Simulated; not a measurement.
Theory: DFT PBE, scalar-relativistic, plane waves, PAW. Settings: cutoff 420 eV, Γ-centred meshes spaced at most about 0.3 Å⁻¹, and about 0.25 Å⁻¹ or finer for metals (2π included), Gaussian smearing. No spin polarisation in the final relaxations.

Temperature and zero-point effects are left out.

Two relaxed structures of KTeF5:

1.

```xyz
7
Lattice="5.9473 0.0000 0.0000 0.0000 3.1950 3.5984 0.0000 -3.1950 3.5984" Properties=species:S:1:pos:R:3 pbc="T T T"
K     0.0000    0.0000    3.9673
Te    2.9737    0.0000    6.4799
F     2.9737    0.0000    4.5630
F     1.5448    1.8233    2.5327
F     4.4025   -1.8233    2.5327
F     1.5448   -1.8233    2.5327
F     4.4025    1.8233    2.5327
```

2.

```xyz
7
Lattice="3.7660 0.0000 0.0000 0.0000 3.7660 0.0000 0.0000 0.0000 7.3928" Properties=species:S:1:pos:R:3 pbc="T T T"
K     1.8830    1.8830    0.0000
Te    0.0000    0.0000    3.6964
F     0.0000    1.8830    2.4892
F     0.0000    1.8830    4.9036
F     1.8830    0.0000    2.4892
F     1.8830    0.0000    4.9036
F     0.0000    0.0000    0.0000
```

Question: Which form is favoured at zero pressure, and by what margin per atom?

Answer: Cell 1 is lower, by 0.34 eV/atom. Cell 1 has space group Amm2 (No. 38), 19.5 Å³/atom and a gap of 5.30 eV on its mesh; cell 2 has space group P4/mmm (No. 123), 15.0 Å³/atom and no gap. Counting F atoms around K and Te (those within 1.25 times the shortest such distance or 1.15 times the sum of covalent radii; a plus sign parts nearer from farther groups), cell 1 has K 10, Te 5 and cell 2 has K 4+8, Te 8. The lower one is the more open, so pressure narrows the difference. Both come from invented guesses. The part of the Crystallography Open Database at hand lists KTeF5 in space group No. 57, which no cell shown has.

These runs have no spin–orbit coupling, which can matter for Te. Kohn–Sham gaps at this level usually fall short of measured ones. The missing spin–orbit coupling can work the other way here. The zero gap of P4/mmm may come from the functional, which often closes small gaps. Cells relaxed within their symmetry can be saddle points. The Amm2 cell of KTeF5 came from shaking the P4/mmm one.

Cost: of two of the runs behind this (PBE cell relaxation; inputs of 7 atoms), the shorter took 16 s of wall time and the longer 42 s, on one thread of AMD EPYC 9R45 (Zen 5). Launch command: `dft run input.yaml --threads 1 --pin off --max-ram 2048MiB --backend cpu --events-out ev --progress --plain --runs-dir out`. The hosts were shared with other jobs. The program was a development build.
